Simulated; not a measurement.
BAs:

```
B As
1.0
     2.12755    0.00000    0.00000
     0.00000    3.17406    0.00000
     0.00000    0.00000    4.95098
B As
1 1
Direct
  0.00000 0.50000 0.00000
  0.50000 0.50000 0.50000
```

The cell was built by a generator and needn't be a form met in nature.

- Program: an electronic-structure code
- Task: relaxation of cell and atoms
- Functional: PBEsol
- Dispersion: D3(BJ)
- Potentials or basis: built-in PAW
- Cutoff: 420 eV (not typed: the program's choice for these potentials)
- k mesh: 12 × 8 × 6
- Occupations: fermi-dirac, width 0.05 eV
- Spin: no spin polarisation

At the start: volume 16.72 Å³/atom.

Problem. How do energy, volume and symmetry change on relaxing?

Solution. It ends after 25 steps and the volume is 12.20 Å³/atom (-27.0 %); space group P4/mmm (No. 123, to 0.05 Å).

The path:
```csv
step,energy change (eV),largest force (eV/Å),volume (Å³)
1,0.0000,0.0000,33.43
2,-0.3966,0.0000,31.64
3,-0.7275,0.0000,30.70
4,-0.9561,0.0000,29.43
5,-1.2285,0.0000,28.18
6,-1.4131,0.0000,26.73
7,-1.4465,0.0000,26.58
8,-1.5878,0.0000,25.35
9,-1.7137,0.0000,24.03
10,-1.8541,0.0000,23.84
11,-2.0062,0.0000,23.32
12,-2.1542,0.0000,22.77
13,-2.1946,0.0000,23.71
14,-2.1977,0.0000,23.68
15,-2.1987,0.0000,23.66
16,-2.1987,0.0000,23.67
17,-2.1987,0.0000,23.67
18,-2.3611,0.0000,23.67
19,-2.3911,0.0000,24.30
20,-2.3967,0.0000,24.38
21,-2.3971,0.0000,24.39
22,-2.3971,0.0000,24.39
23,-2.3977,0.0000,24.39
24,-2.3977,0.0000,24.40
25,-2.3977,0.0000,24.40
```

Final structure:
```
B As
1.0
     3.09615    0.00000    0.00000
     0.00000    2.53403    0.00000
     0.00000    0.00000    3.10983
B As
1 1
Direct
  0.00000 0.50000 0.00000
  0.50000 0.50000 0.50000
```

Caveat: the volume moved by over 15 %; the plane-wave basis is chosen anew once the cell has moved, so the energies of steps on either side of that aren't comparable; the PAW data sets come from PBE, with cores solved anew for the run's functional, which leaves a small shift of forces and pressure.

Run time: the PBEsol+D3(BJ) cell relaxation behind this (2 atoms in its input) took 45 s of wall time on 2 threads of Arm Neoverse V2, with a peak memory of 0.36 GiB. Command: `dft run input.yaml --threads 2 --pin off --max-ram 5632MiB --backend cpu --events-out ev --progress --plain --runs-dir out`. The host was shared, and the program was a development build.
